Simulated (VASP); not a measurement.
The system is Mn.

```xyz
4
Lattice="2.8767 0.0000 0.0000 -1.4384 2.4913 0.0000 0.0000 0.0000 7.8350" Properties=species:S:1:pos:R:3 pbc="T T T"
Mn    0.0000    0.0000    1.9588
Mn    0.0000    0.0000    5.8763
Mn    0.0000    1.6609    5.8763
Mn    1.4384    0.8304    1.9588
```

The cell was built by a generator and needn't be a form met in nature.

```yaml
Program: VASP 6.6.1
Task: relaxation of cell and atoms
Functional: PBE
Potentials_or_basis: VASP PAW PBE potentials, release 64 (Mn_pv)
Cutoff: 600 eV
k_mesh: 9 × 9 × 2
Occupations: gaussian, width 0.1 eV
Spin: no spin polarisation
```

At the start: pressure 163.4 GPa; volume 14.04 Å³/atom.

Q: How do energy, volume and symmetry change on relaxing?

A: Over 20 steps the energy falls by 5233.9 meV/atom and the volume is 13.00 Å³/atom (-7.4 %); space group P6_3/mmc (No. 194, to 0.05 Å).

Step by step:
| step | energy change (eV) | largest force (eV/Å) | pressure (GPa) | volume (Å³) |
| --- | --- | --- | --- | --- |
| 1 | 0.0000 | 0.0000 | 163.37 | 56.15 |
| 2 | 33.8564 | 0.0000 | -99.08 | 230.51 |
| 3 | -9.5222 | 0.0000 | -20.85 | 131.86 |
| 4 | -12.0833 | 0.0000 | -18.70 | 114.62 |
| 5 | -14.3433 | 0.0000 | 10.18 | 78.01 |
| 6 | -14.6103 | 0.0000 | -10.26 | 91.53 |
| 7 | -14.7880 | 0.0000 | -5.53 | 86.77 |
| 8 | -14.7964 | 0.0000 | -3.93 | 85.51 |
| 9 | -15.3000 | 0.0000 | -5.36 | 80.31 |
| 10 | -18.3989 | 0.0000 | -10.34 | 64.49 |
| 11 | 2.2566 | 0.0000 | 308.55 | 31.81 |
| 12 | -19.2510 | 0.0000 | -9.56 | 60.76 |
| 13 | -20.4559 | 0.0000 | 27.97 | 46.42 |
| 14 | -20.6866 | 0.0000 | 1.25 | 52.58 |
| 15 | -20.8210 | 0.0000 | 7.39 | 50.55 |
| 16 | -20.8273 | 0.0000 | 10.06 | 49.83 |
| 17 | -20.7482 | 0.0000 | 3.38 | 51.15 |
| 18 | -20.9033 | 0.0000 | 6.23 | 50.42 |
| 19 | -20.9227 | 0.0000 | -3.57 | 53.02 |
| 20 | -20.9355 | 0.0000 | 0.00 | 51.99 |

Final structure:
```cif
data_structure
_symmetry_space_group_name_H-M 'P 1'
_symmetry_Int_Tables_number 1
_cell_length_a 3.6936
_cell_length_b 3.6936
_cell_length_c 4.4001
_cell_angle_alpha 90.000
_cell_angle_beta 90.000
_cell_angle_gamma 120.000
_cell_volume 51.99
loop_
_atom_site_label
_atom_site_type_symbol
_atom_site_fract_x
_atom_site_fract_y
_atom_site_fract_z
_atom_site_occupancy
Mn1 Mn 0.00000 0.00000 0.25000 1
Mn2 Mn 0.00000 0.00000 0.75000 1
Mn3 Mn 0.33333 0.66667 0.75000 1
Mn4 Mn 0.66667 0.33333 0.25000 1
```

Caveat: the k mesh is coarse (spacing up to 0.40 Å⁻¹), so the values aren't converged; the run has no spin polarisation.

The PBE cell relaxation behind this (4 atoms in its input) took 10 min of wall time on one MPI rank of Intel Xeon 6975P-C (Granite Rapids). Launch command: `mpirun -np 1 vasp_std > vasp.out`. The host was shared with other jobs.
